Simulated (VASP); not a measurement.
# Settings for Cu₂: self-consistent run

Cu₂, molecule in box, 2 atoms in the cell. AM05; PAW potentials Cu (PBE set). VASP 6.6.1.

Wanted: energy within 1 meV/atom.

What the run is for: comparing ways to reach the ground state.

POSCAR:
```
Cu
1.0
    9.0000000000      0.0000000000      0.0000000000
    0.0000000000      9.0000000000      0.0000000000
    0.0000000000      0.0000000000     12.0000000000
Cu
2
Direct
    0.5014444400      0.5023333300      0.4103458300
    0.5014444400      0.5023333300      0.5953208300
```

## Way to the ground state

| Way to the ground state | Energy less reference (meV/atom) | Time (s) |
|---|---|---|
| PBE orbitals, then damped steps (TIME 0.2) (time of both runs) | 0.0 | 182 |
| PBE orbitals, then all bands at once (ALGO All, ISEARCH 1) (time of both runs) | 0.0 | 358 |
| plain run (ALGO Normal) | crashed | 352 |
| PBE orbitals, then ALGO Normal (time of both runs) | no result | 469 |
| ALGO Fast | no result | 377 |
| all bands at once from scratch | 0.0 | 335 |
| PBE orbitals, then damped steps (TIME 0.5) (time of both runs) | 0.0 | 212 |

Chosen: PBE orbitals, then damped steps (TIME 0.2) (time of both runs); no other choice that stays within half of the tolerance saves 30 % of the time.

VASP's message at the runs that stop: EDDAV: Call to ZHEGV failed. Returncode = 13 2 16.

## The input

INCAR.step1:
```
ISMEAR = 0 ; SIGMA = 0.03
LWAVE = True ; LCHARG = True
ISIF = 0 ; NELM = 100
ALGO = Normal ; PREC = Accurate
LASPH = True ; LREAL = False
EDIFF = 1E-5 ; GGA_COMPAT = False
ENCUT = 400 ; EFERMI = MIDGAP
NELMDL = -8 ; GGA = PE
```

INCAR.step2:
```
GGA = AM ; ISMEAR = 0
SIGMA = 0.03 ; LWAVE = False
LCHARG = False ; ISIF = 0
NELM = 100 ; ALGO = Damped
PREC = Accurate ; LASPH = True
LREAL = False ; EDIFF = 1E-6
GGA_COMPAT = False ; ENCUT = 400
EFERMI = MIDGAP ; NELMDL = -8
ISTART = 1 ; TIME = 0.2
```

KPOINTS:
```
k-points
0
Gamma
  1 1 1
```

Commands (each step's output is kept before the next begins):
```
cat potpaw_PBE.64/Cu/POTCAR > POTCAR
cp INCAR.step1 INCAR
mpirun -np 1 vasp_gam > vasp.out
cp INCAR.step2 INCAR
mpirun -np 1 vasp_gam > vasp.out
```

The chosen input took VASP 6.6.1 182 s on 1 core (Intel Xeon Platinum 8259CL @ 2.50GHz (Skylake/Cascade Lake)), a shared host.
